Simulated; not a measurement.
input.yaml

```yaml
crystal:
  lattice:
    - [-1.7379404812, 1.7379404812, 1.7379404812]
    - [1.7379404812, -1.7379404812, 1.7379404812]
    - [1.7379404812, 1.7379404812, -1.7379404812]
  atoms:
    - { symbol: Li, position: [0.0, 0.0, 0.0] }
hamiltonian:
  xc: r2scan
  pseudopotentials:
    kind: paw
    paw:
      Li: "pseudopotentials/Li.paw"
basis:
  ecutwfc: 500
  fft_grid_basis: typed
kpoints:
  mp_grid: { grid: [21, 21, 21], shift: [0, 0, 0] }
magnetization:
  spin_polarized: false
scf:
  occupations: { method: fermi_dirac, width: 0.1 }
```

Output

```
Engine: dft, x86_64-unknown-linux-gnu
Pseudopotentials: kind: paw
Pseudopotential: Li, paw, valence charge 3, recommended cutoff 500 eV (meta_gga) 
Functional definition: r2SCAN
  parameter k0 = 0.174
  parameter k1 = 0.065
  parameter a1 = 4.9479
  exchange = r2scan_x(k0 = k0, k1 = k1, a1 = a1)
  correlation = r2scan_c
Crystal: 1 atoms, lattice volume = 20.997 Å³
Basis set: ecut = 500 eV, 555 PW (Γ), exchange–correlation on 96×96×96 points (64 copies of the dense FFT grid, shifted against one another)
Bands: 6, of which v1, the nominal top of the filled ones, is band 2 counted from 1 (1 counted from 0)
Symmetry: 48 space group operations
Space group: Im-3m (ITA 229), of the structure as read, at distance tolerance 2.8e-5 Å
k-points: 286 of 9261
Non-local potential: Li, projectors of the file, l = 0: 3, l = 1: 2, l = 2: 1
PAW form: soft (Blöchl's): semilocal exchange-correlation on the pseudo side does not see the compensation charge
PAW one-centre angular grid: Li, 302 points (default); XC on 327 of its mesh's 2665 points in the sphere
Initial density: superposition of atomic densities (neutral atoms: chi_scale 0, normalization atom), corrected by the library's trained network
Initial wavefunctions: pseudopotential atomic-orbital guess
Functional: x = r2scan, c = r2scan; τ floored in thin density (d = 2e-4 eV/Å³)
SCF iter   1: F=—  HF=-205.140986 eV  |F-HF|=—  |Δ(HF+E_count)|=         —  Δρ=2.23e-3  dr2=3.00e-4  dr2_τ=3.17e-4  ethr=1.77e-3  ⟨swp⟩=5.0  Hψ=14175  notcnv=0
SCF iter   2: F=—  HF=-205.140800 eV  |F-HF|=—  |Δ(HF+E_count)|=   1.86e-4  Δρ=1.04e-3  dr2=7.58e-5  dr2_τ=6.61e-6  ethr=1.00e-5  ⟨swp⟩=2.0  Hψ=5703  notcnv=0  defer=17
SCF iter   3: F=—  HF=-205.140807 eV  |F-HF|=—  |Δ(HF+E_count)|=   6.64e-6  Δρ=5.10e-5  dr2=2.92e-7  dr2_τ=1.54e-7  ethr=2.53e-6  ⟨swp⟩=2.0  Hψ=2140  notcnv=0  defer=17
iter 4 did not close the SCF: its close was put off for the readings that it lacked (scf_convergence_deferred on its scf_iter line)
SCF iter   4: F=-205.140809 eV  HF=-205.140809 eV  |F-HF|=5.46e-10  |Δ(HF+E_count)|=   2.75e-6  Δρ=1.25e-5  dr2=8.32e-9  dr2_τ=1.65e-9  ethr=9.74e-9  ⟨swp⟩=2.0  Hψ=2180  notcnv=0  defer=17
iter 5 did not close the SCF: its close was put off for the readings that it lacked (scf_convergence_deferred on its scf_iter line)
SCF iter   5: F=-205.140809 eV  HF=-205.140809 eV  |F-HF|=1.57e-9  |Δ(HF+E_count)|=   3.95e-9  Δρ=1.70e-6  dr2=1.78e-10  dr2_τ=2.29e-11  ethr=2.77e-10  ⟨swp⟩=2.0  Hψ=2165  notcnv=0  defer=17
SCF iter   6: F=-205.140809 eV  HF=-205.140809 eV  |F-HF|=1.08e-11  |Δ(HF+E_count)|=   1.39e-9  Δρ=3.11e-7  dr2=6.22e-12  dr2_τ=3.32e-13  ethr=5.95e-12  ⟨swp⟩=1.0  Hψ=4747  notcnv=0
SCF 1 converged in 6 iterations: F = -205.140809 eV  dr2 = 6.22e-12
SCF converged after 6 iterations
Free energy (F): -205.140809 eV
Harris-Foulkes:  -205.140809 eV  (|F-HF|=1.08e-11)
Internal energy: -205.126109 eV  (E = F + TS)
E sigma→0 (E₀):  -205.133459 eV
Entropy (-TS):   -0.014700 eV (-14.700 meV/atom)
Fermi energy:    0.969009 eV
--- Per-component energies (eV) ---
  E_band       = -94.896901
  E_kinetic    = 21.131421
  E_local      = -133.328594  (includes V_loc(G=0)·N_el)
  E_nonlocal   = -33.327743
  E_hartree    = 39.647634
  E_xc         = -9.588132
  E_vxc        = -13.662197  (∫ρ·V_xc dr)
  E_paw        = -21.816925  (= ΣΔE_a)
  E_vpaw       = -15.833215  (= ΣTr[D̂ρ^β])
  E_aug_tail   = -0.000099  (compensation charges beyond the density's cutoff)
  E_vtau       = 0.828234  (kinetic-family band-sum trace: ∫τ·v_τ [+ j·A + Jᵃ·Aᵃ] dr)
  E_ewald      = -67.843670
  E_smearing   = -0.014700  (= −TS)
  E_closure    = 0.000000  (closes the sum)
  Σ components = -205.140809   (vs F -205.140809, Δ=0.00e0)
```

Time and hardware: the run behind this took 5.8 s on one thread (processor not recorded). The program was a development build.
